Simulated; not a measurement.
The cell is an ordered 6-atom cell of B3Sb2As on the zincblende lattice (Imm2); cell and atoms were relaxed with r2SCAN. It is orthorhombic, Imm2 (No. 44); a = 3.602 Å, b = 10.806 Å, c = 5.101 Å in the conventional setting, 16.54 Å³ an atom. Around As lie 4 B at 2.07–2.14 Å; around B lie 2 As at 2.14 Å and 2 Sb at 2.27 Å; around Sb lie 4 B at 2.25–2.27 Å; around B lie 1 As at 2.07 Å and 3 Sb at 2.25–2.27 Å.

```
As B Sb
1.0
    -1.80081    5.40318    2.55032
     1.80081   -5.40318    2.55032
     1.80081    5.40318   -2.55032
As B Sb
1 3 2
Direct
  0.99675 0.99675 0.00000
  0.22375 0.72375 0.50000
  0.60680 0.76390 0.84291
  0.92099 0.76390 0.15709
  0.33590 0.00086 0.33504
  0.66581 0.00086 0.66496
```

4 runs of the program on this cell differ in the functional (and in the settings that go with it). Levels are in eV from each run's valence top; v1 is the last filled band, c1 the first empty one.

Run A, mean stress 0.0 GPa (compression positive):

| point | v5 | v3 | v1 | c1 | c2 | c3 |
| --- | --- | --- | --- | --- | --- | --- |
| Γ | -3.62 | -0.20 | 0.00 | 1.62 | 2.56 | 3.05 |
| X | -3.81 | -3.23 | -0.58 | 0.89 | 1.42 | 3.16 |
| F₀ | -4.35 | -3.79 | -2.31 | 1.25 | 1.29 | 2.36 |
| Λ₀ | -3.32 | -1.84 | -1.31 | 0.97 | 2.07 | 2.68 |
| R | -5.32 | -3.73 | -1.88 | 2.07 | 3.64 | 4.01 |
| W | -5.08 | -3.32 | -2.33 | 2.96 | 3.19 | 4.05 |

Run B, mean stress -1.5 GPa (compression positive):

| point | v5 | v3 | v1 | c1 | c2 | c3 |
| --- | --- | --- | --- | --- | --- | --- |
| Γ | -3.79 | -0.20 | 0.00 | 2.78 | 3.65 | 4.30 |
| X | -4.00 | -3.38 | -0.61 | 1.96 | 2.49 | 4.39 |
| F₀ | -4.57 | -3.98 | -2.41 | 2.31 | 2.36 | 3.46 |
| Λ₀ | -3.48 | -1.91 | -1.38 | 2.06 | 3.23 | 3.87 |
| R | -5.63 | -3.93 | -1.96 | 3.25 | 4.80 | 5.19 |
| W | -5.38 | -3.47 | -2.43 | 4.14 | 4.42 | 5.21 |

Run C, mean stress +1.6 GPa (compression positive):

| point | v5 | v3 | v1 | c1 | c2 | c3 |
| --- | --- | --- | --- | --- | --- | --- |
| Γ | -3.40 | -0.18 | 0.00 | 1.46 | 2.35 | 2.91 |
| X | -3.59 | -3.05 | -0.54 | 0.77 | 1.22 | 2.90 |
| F₀ | -4.10 | -3.57 | -2.17 | 1.11 | 1.15 | 2.13 |
| Λ₀ | -3.13 | -1.72 | -1.22 | 0.84 | 1.87 | 2.43 |
| R | -5.05 | -3.53 | -1.75 | 1.86 | 3.35 | 3.72 |
| W | -4.82 | -3.13 | -2.18 | 2.71 | 2.93 | 3.78 |

Run D, mean stress -1.4 GPa (compression positive):

| point | v5 | v3 | v1 | c1 | c2 | c3 |
| --- | --- | --- | --- | --- | --- | --- |
| Γ | -3.73 | -0.20 | 0.00 | 2.11 | 2.99 | 3.65 |
| X | -3.94 | -3.31 | -0.59 | 1.30 | 1.83 | 3.72 |
| F₀ | -4.51 | -3.92 | -2.37 | 1.66 | 1.70 | 2.79 |
| Λ₀ | -3.43 | -1.87 | -1.35 | 1.41 | 2.57 | 3.21 |
| R | -5.54 | -3.86 | -1.92 | 2.59 | 4.12 | 4.51 |
| W | -5.29 | -3.41 | -2.39 | 3.47 | 3.74 | 4.53 |

Question: Match the runs to PBE, r2SCAN, HSE06, PBE0.

Answer: A is r2SCAN, B is PBE0, C is PBE, D is HSE06. In order of the gap: PBE 0.71, r2SCAN 0.84, HSE06 1.25, PBE0 1.91 eV. The stress vanishes for r2SCAN, which relaxed the cell.

Spin-unpolarised throughout. Whether this structure exists isn't addressed.

Spin-orbit coupling is left out, which matters wherever the heavy atoms make up the band edges.

The stress of a hybrid is loosely converged in these runs.

Wall time of the runs with 6 atoms in the input: PBE band structure, 16 s; r2SCAN single point, 25 s; PBE relaxation, 68 s; r2SCAN relaxation, 1.9 min; PBE0 single point, 7.4 min; HSE06 single point, 7.8 min. They ran on 4 threads of Arm Neoverse V1. Launch command: `dft run input.yaml --threads 4 --pin off --max-ram 6451MiB --backend cpu --events-out ev --progress --plain --runs-dir out`. The times give a sense of scale, and aren't a controlled comparison. The hosts were shared with other jobs. The program was a development build.
